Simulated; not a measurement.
Theory: DFT PBE, scalar-relativistic, plane waves, PAW. Cutoff 420 eV, Γ-centred 8×8×4 mesh (8-atom cell), Gaussian smearing of 0.02 eV, no spin polarisation.

Energies over the elements count from the elements' standard structures at the same level (N₂ as a molecule), with no fitted energy shifts.

**Question.** Propose a candidate for a tetragonal wide-gap insulator made of Al, Ga and N, with a gap near 3.2 eV, a formation energy near −1.12 eV/atom and about 11 Å³ per atom, in a cell of 8 atoms.

**Answer.** Al3GaN4, space group P-4m2 (No. 115). Al on a site of symmetry 2mm has 4 N at 1.90–1.91 Å; Al on a site of symmetry -4m2 is surrounded by 4 N at 1.91 Å; around Ga lie 4 N at 1.96 Å; around N on its first site lie 4 Al at 1.91 Å; 1 more site not described.

```cif
data_structure
_symmetry_space_group_name_H-M 'P 1'
_symmetry_Int_Tables_number 1
_cell_length_a 3.1420
_cell_length_b 3.1420
_cell_length_c 8.8600
_cell_angle_alpha 90.000
_cell_angle_beta 90.000
_cell_angle_gamma 90.000
_cell_volume 87.47
loop_
_atom_site_label
_atom_site_type_symbol
_atom_site_fract_x
_atom_site_fract_y
_atom_site_fract_z
_atom_site_occupancy
Al1 Al 0.00000 0.00000 0.75417 1
Al2 Al 0.50000 0.50000 0.00000 1
Al3 Al 0.00000 0.00000 0.24583 1
Ga1 Ga 0.50000 0.50000 0.50000 1
N1 N 0.50000 0.00000 0.87697 1
N2 N 0.00000 0.50000 0.12303 1
N3 N 0.50000 0.00000 0.36721 1
N4 N 0.00000 0.50000 0.63279 1
```

- Volume per atom: 10.93 Å³
- Density: 3.92 g/cm³
- Formation energy: −1.117 eV/atom
- Gap on the 8×8×4 mesh of the 8-atom cell: 3.21 eV

The cell was found from a structure generator's guess, not taken from experiment. Other answers may fit too; this one was computed.

Kohn–Sham gaps at this level usually fall short of measured ones. A structure relaxed within its symmetry needn't be a true minimum. Another cell of Al3GaN4 relaxed alike, in P3m1, lies 14 meV/atom lower, so this cell isn't the stable form at this level.

Wall-clock times with 8 atoms in the input, where recorded: PBE single point, 7.9 s; PBE cell relaxation (3 runs), 62 to 89 s each. They ran on one thread of Intel Xeon at 2.5 GHz (Skylake/Cascade Lake). Launch command: `dft run input.yaml --threads 1 --pin off --max-ram 2560MiB --backend cpu --events-out ev --progress --plain --runs-dir out`. Each time covers all that its run computed. The hosts were shared, and the program was a development build.
